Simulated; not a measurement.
Theory: DFT PBE, scalar-relativistic, plane waves, PAW. Settings: cutoff 420 eV, Γ-centred meshes spaced at most about 0.3 Å⁻¹, and about 0.25 Å⁻¹ or finer for metals (2π included), Gaussian smearing. No spin polarisation.

All energies are static (0 K, no zero-point motion).

Two relaxed structures of NaAl₅O₂:

A.

Space group P-3m1 (No. 164). a = 2.898 Å, b = 2.898 Å, c = 29.130 Å, α = 90.00°, β = 90.00°, γ = 120.00°
```
atom  site  symmetry       x       y       z
  Na    2d       3m.  0.6667  0.3333  0.0920
  Al    2d       3m.  0.3333  0.6667  0.1860
  Al    1a      -3m.  0.0000  0.0000  0.0000
  Al    2c       3m.  0.0000  0.0000  0.2643
  Al    2d       3m.  0.6667  0.3333  0.5786
  Al    1b      -3m.  0.0000  0.0000  0.5000
  Al    2d       3m.  0.6667  0.3333  0.3421
   O    2c       3m.  0.0000  0.0000  0.1497
   O    2d       3m.  0.3333  0.6667  0.0347
```

B.

Space group R-3m:H (No. 166). a = 2.907 Å, b = 2.907 Å, c = 43.452 Å, α = 90.00°, β = 90.00°, γ = 120.00°
```tsv
atom	site	symmetry	x	y	z
Na	3a	-3m	0.0000	0.0000	0.0000
Al	6c	3m	0.3333	0.6667	0.9376
Al	6c	3m	0.0000	0.0000	0.8865
Al	3b	-3m	0.6667	0.3333	0.8333
O	6c	3m	0.6667	0.3333	0.9614
```

Question: Which would you expect to be lower, and how large is the difference?

Answer: A is lower, by 41 meV/atom. A has space group P-3m1 (No. 164), 13.2 Å³/atom and no gap on its mesh; B has space group R-3m (No. 166), 13.3 Å³/atom and no gap. In A, around Na lie 6 O at 2.36–2.37 Å and 6 Na at 2.90 Å; around Al on a site of symmetry 3m lie 3 O at 1.98 Å and 9 Al at 2.83–2.90 Å; around O on its first site lie 3 Al at 1.98 Å, 3 Na at 2.37 Å, 6 O at 2.90 Å, 1 Al at 3.34 Å and 3 Al at 3.51 Å; 6 more sites not described. In B, around Na lie 6 O at 2.37 Å and 6 Na at 2.91 Å; Al on a site of symmetry 3m is surrounded by 3 O at 1.97 Å and 9 Al at 2.78–2.91 Å; O is surrounded by 3 Al at 1.97 Å and 3 Na at 2.37 Å; 2 more sites not described. Both come from invented guesses.

Cells relaxed within their symmetry can be saddle points.
